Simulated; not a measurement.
## In started on a Hf site next to an O vacancy in orthorhombic Pca2_1 HfO2, 95 atoms, charge +2

Theory: DFT, PBEsol, PAW, plane waves.

Command:

```sh
dft run in.yaml --threads 8 --pin off --max-ram 118750MiB --runs-dir r --events-out ev --progress --plain --backend cuda --devices 0, --max-vram 170GiB
```

The input less its lattice and atoms (starting moments on atoms near the defect: 1 μB in all):

```yaml
crystal:
  symmetry: { detect: false }
kpoints:
  mp_grid: { grid: [1, 1, 1], shift: [0.25, 0.25, 0.25] }
hamiltonian:
  xc: pbesol
total_charge: 2
magnetization:
  spin_polarized: true
scf:
  occupations: { method: fermi_dirac, width: 0.01 }
relax:
  f_tol: 0.03
  max_steps: 80
  escape_saddle: false
  adjacent_minimum: "off"
output:
  forces: true
  eigenvalues: true
  populations: true
  charged_corrections: { epsilon: 28 }
```

Start:

```xyz
95
Lattice="10.4566 0.0000 0.0000 0.0000 10.0346 0.0000 0.0000 0.0000 10.0831" Properties=species:S:1:pos:R:3 pbc="T T T"
Hf    0.1689    1.3139    1.2503
Hf    0.1820    1.3537    6.2581
Hf    0.1990    6.3963    1.2466
Hf    0.1848    6.3716    6.2924
Hf    5.4075    1.3863    1.2670
Hf    5.3688    1.2980    6.3164
Hf    5.4083    6.3470    1.2635
Hf    5.0582    3.7094    3.7786
Hf    5.0390    3.6848    8.8222
Hf    5.0788    8.6863    3.7636
Hf    5.0603    8.6856    8.7896
Hf   10.2860    3.6480    3.7532
Hf   10.2925    3.6882    8.8005
Hf   10.3083    8.7087    3.7963
Hf   10.3035    8.7050    8.7916
Hf    2.7639    3.6723    1.2288
Hf    2.7628    3.6377    6.2751
Hf    2.8128    8.6931    1.2256
Hf    2.7854    8.6850    6.2639
Hf    8.0033    3.6689    1.2430
Hf    7.9690    3.6747    6.2985
Hf    8.0252    8.7066    1.2235
Hf    8.0375    8.6878    6.3042
Hf    2.4308    1.3672    3.7545
Hf    2.4346    1.3474    8.8405
Hf    2.4689    6.3677    3.8053
Hf    2.4634    6.3710    8.7752
Hf    7.6572    1.3821    3.7512
Hf    7.7200    1.3437    8.7960
Hf    7.6858    6.3638    3.7939
Hf    7.6916    6.4052    8.8322
In    5.3955    6.3906    6.2959
O     1.8945    0.3741    0.5532
O     1.9191    0.3301    5.5697
O     1.9034    5.4060    0.5331
O     1.9206    5.3652    5.5528
O     7.1799    0.3447    0.5546
O     7.1637    0.3390    5.5927
O     7.1489    5.3955    0.5549
O     7.1495    5.3986    5.5890
O     3.3027    4.6576    3.0553
O     3.3114    4.6865    8.1020
O     3.3299    9.6735    3.0466
O     3.3228    9.7106    8.1166
O     8.5597    4.6540    3.1096
O     8.5177    4.6628    8.1092
O     8.5183    9.6867    3.0855
O     8.5259    9.6730    8.0982
O     4.5430    4.6586    0.5732
O     4.5464    9.6653    0.5853
O     4.5269    9.6748    5.5942
O     9.7379    4.6936    0.5742
O     9.7580    4.6697    5.5803
O     9.7598    9.6784    0.5228
O     9.7440    9.6949    5.5982
O     0.6909    0.3643    3.0463
O     0.7212    0.4006    8.0800
O     0.6700    5.3557    3.0790
O     0.6691    5.3900    8.1131
O     5.9118    0.3380    3.0622
O     5.9062    0.3407    8.1108
O     5.9680    5.3690    3.0829
O     5.9100    5.3535    8.1645
O     4.0060    2.3278    2.5198
O     4.0205    2.3086    7.5565
O     4.0217    7.3260    2.5256
O     3.9964    7.3187    7.5834
O     9.2375    2.3072    2.5372
O     9.2134    2.3228    7.5570
O     9.2341    7.3053    2.5183
O     9.2148    7.3205    7.5412
O     1.3672    2.6921    2.5189
O     1.4083    2.7144    7.5458
O     1.3773    7.7393    2.5043
O     1.3984    7.7292    7.5323
O     6.6224    2.7279    2.5112
O     6.5949    2.6665    7.5397
O     6.6482    7.6984    2.5111
O     6.6046    7.7513    7.5554
O     1.2322    2.7086    5.0448
O     1.2173    2.6942   10.0690
O     1.2215    7.7094    5.0548
O     1.2087    7.7351    0.0195
O     6.4593    2.6976    5.0537
O     6.4605    2.6619   10.0626
O     6.4222    7.6964    5.0813
O     6.4322    7.6907   10.0785
O     3.8221    2.3006    5.0301
O     3.8448    2.3067   10.0628
O     3.8495    7.3255    5.0387
O     3.8576    7.3208    0.0017
O     9.0928    2.3216    5.0269
O     9.0545    2.3246    0.0146
O     9.0611    7.3190    5.0299
O     9.0358    7.3402   10.0568
```

Steps:

```tsv
step	energy less the first (eV)	largest force component (eV/Å)
start	0.000	3.084
1	-2.234	0.957
2	-2.671	0.165
3	-2.694	0.147
4	-2.698	0.082
5	-2.699	0.012
6	-2.699	0.013
```

End:

```xyz
95
Lattice="10.4566 0.0000 0.0000 0.0000 10.0346 0.0000 0.0000 0.0000 10.0831" Properties=species:S:1:pos:R:3 pbc="T T T"
Hf    0.1725    1.3344    1.2693
Hf    0.1167    1.3085    6.3050
Hf    0.1821    6.3609    1.2468
Hf    0.1868    6.3683    6.2812
Hf    5.4128    1.3077    1.2078
Hf    5.3880    1.3660    6.3027
Hf    5.3955    6.3565    1.2253
Hf    5.1313    3.5839    3.6042
Hf    5.0528    3.6607    8.8248
Hf    5.0676    8.6780    3.7629
Hf    5.0746    8.7015    8.8253
Hf   10.2695    3.6762    3.7727
Hf   10.2600    3.6719    8.8305
Hf   10.2898    8.6613    3.7550
Hf   10.2882    8.6758    8.8203
Hf    2.7668    3.6684    1.2580
Hf    2.5922    3.6192    6.4016
Hf    2.7852    8.6788    1.2503
Hf    2.7935    8.6928    6.2832
Hf    8.0289    3.6804    1.2415
Hf    7.9986    3.6908    6.2825
Hf    8.0177    8.6830    1.2475
Hf    8.0295    8.6958    6.2759
Hf    2.4444    1.3501    3.8161
Hf    2.4375    1.3067    8.8476
Hf    2.4663    6.3651    3.7507
Hf    2.4625    6.3748    8.7913
Hf    7.6810    1.3215    3.7831
Hf    7.6696    1.3588    8.7977
Hf    7.6435    6.3752    3.7665
Hf    7.6834    6.3735    8.8284
In    5.4510    6.4633    6.3844
O     1.9157    0.3430    0.5625
O     1.9451    0.4087    5.6346
O     1.9246    5.3528    0.5160
O     2.0150    5.3509    5.5649
O     7.1502    0.3382    0.5206
O     7.1572    0.3952    5.6255
O     7.1615    5.3777    0.5650
O     6.9649    5.2818    5.5104
O     3.3698    4.6638    3.0919
O     3.3859    4.7133    7.9835
O     3.2991    9.6839    3.0809
O     3.3085    9.6796    8.1146
O     8.5265    4.6589    3.0749
O     8.5486    4.6830    8.0877
O     8.5476    9.6726    3.0732
O     8.5574    9.6989    8.1078
O     4.5265    4.6370    0.5616
O     4.5228    9.6693    0.5463
O     4.5013    9.7563    5.5346
O     9.7590    4.6711    0.5388
O     9.7375    4.6865    5.5820
O     9.7720    9.6712    0.5671
O     9.7735    9.6618    5.5655
O     0.7207    0.3562    3.1023
O     0.6878    0.3323    8.1147
O     0.7192    5.3552    3.0550
O     0.7522    5.3119    8.0499
O     5.9373    0.3403    3.0456
O     5.9025    0.3942    8.1141
O     5.9092    5.3526    3.0380
O     5.9406    5.3690    8.2157
O     4.0148    2.2509    2.5091
O     3.9510    2.3012    7.5564
O     4.0057    7.3266    2.5055
O     3.9862    7.3820    7.5734
O     9.2390    2.3028    2.5267
O     9.2078    2.3157    7.5619
O     9.2300    7.3081    2.5120
O     9.2590    7.3193    7.5494
O     1.4109    2.7073    2.5597
O     1.3281    2.6634    7.6153
O     1.3863    7.7250    2.5086
O     1.3978    7.7201    7.5521
O     6.6333    2.6770    2.4798
O     6.5937    2.7444    7.5402
O     6.6128    7.7104    2.5066
O     6.6729    7.8026    7.6167
O     1.1503    2.6887    5.0766
O     1.2131    2.7066    0.0251
O     1.2454    7.7238    5.0307
O     1.2358    7.7116   10.0697
O     6.4001    2.7095    5.0044
O     6.4592    2.7062   10.0684
O     6.5299    7.8213    5.0095
O     6.4576    7.7319    0.0123
O     3.8435    2.6539    5.0616
O     3.8270    2.3070    0.0012
O     3.8564    7.3095    5.0298
O     3.8434    7.3159   10.0758
O     9.0300    2.3190    5.0470
O     9.0641    2.3020    0.0009
O     9.0806    7.2949    5.0332
O     9.0771    7.3263   10.0824
```

Self-consistency was reached.

Time: 12 s of wall time on one NVIDIA GB200 with 8 processor threads, on a host shared with other runs; peak host memory 2.3 GiB.

(1) How much energy did the relaxation gain, and which atom moved most?

The moment started at 1 μB and ended at 1.0 μB; no other spin state is shown. The one k point has no symmetry partners, which can distort the end along one axis.

## Answers

(1) 2.70 eV in 6 steps, from a start with small random displacements; atom 88 (O) moved 0.36 Å, the median atom 0.05 Å (drift of the whole cell removed).
